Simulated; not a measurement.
All numbers below come from an electronic-structure code, DFT PBE, scalar-relativistic, plane waves, PAW. Cutoff 420 eV, Γ-centred 8×8×4 mesh (8-atom cell), Gaussian smearing of 0.02 eV, no spin polarisation.

Formation energies are uncorrected and refer to the elements' standard structures at the same level (N₂ as a molecule).

Problem. Find a candidate tetragonal semiconductor made of Al, Ga and N, with a gap near 2.0 eV, a formation energy near −0.66 eV/atom and about 11 Å³ per atom, in a cell of 8 atoms. Its symmetry should be P-4m2 (No. 115).

Solution. AlGa₃N₄, space group P-4m2 (No. 115). Al has 4 N at 1.91 Å; Ga on a site of symmetry 2mm is surrounded by 4 N at 1.97 Å; Ga on a site of symmetry -4m2 is surrounded by 4 N at 1.96 Å; around N on its first site lie 2 Al at 1.91 Å and 2 Ga at 1.97 Å; 1 more site not described.

```
Al Ga N
1.0
     3.19293    0.00000    0.00000
     0.00000    3.19293    0.00000
     0.00000    0.00000    9.00669
Al Ga N
1 3 4
Direct
  0.50000 0.50000 0.00000
  0.00000 0.00000 0.75455
  0.00000 0.00000 0.24545
  0.50000 0.50000 0.50000
  0.50000 0.00000 0.88302
  0.00000 0.50000 0.11698
  0.50000 0.00000 0.37287
  0.00000 0.50000 0.62713
```

| Quantity | Value |
| --- | --- |
| Volume per atom | 11.48 Å³ |
| Density | 5.28 g/cm³ |
| Energy over the elements | −0.663 eV/atom |
| Gap on the 8×8×4 mesh of the 8-atom cell | 2.05 eV |

The cell was found from a structure generator's guess, not taken from experiment. The answer needn't be unique; the calculation gave this one.

Kohn–Sham gaps at this level usually fall short of measured ones. A later test with randomly moved atoms came back to the same energy, though modes that don't fit the test's cell weren't probed.

Wall-clock times with 8 atoms in the input, where recorded: PBE single point, 2.3 s; PBE cell relaxation (2 runs), 10 to 17 s each. They ran on one thread of AMD EPYC 9B45 (Zen 5). Launch command: `dft run input.yaml --threads 1 --pin off --max-ram 2560MiB --backend cpu --events-out ev --progress --plain --runs-dir out`. This isn't a like-for-like benchmark. The hosts were shared with other jobs. The program was a development build.
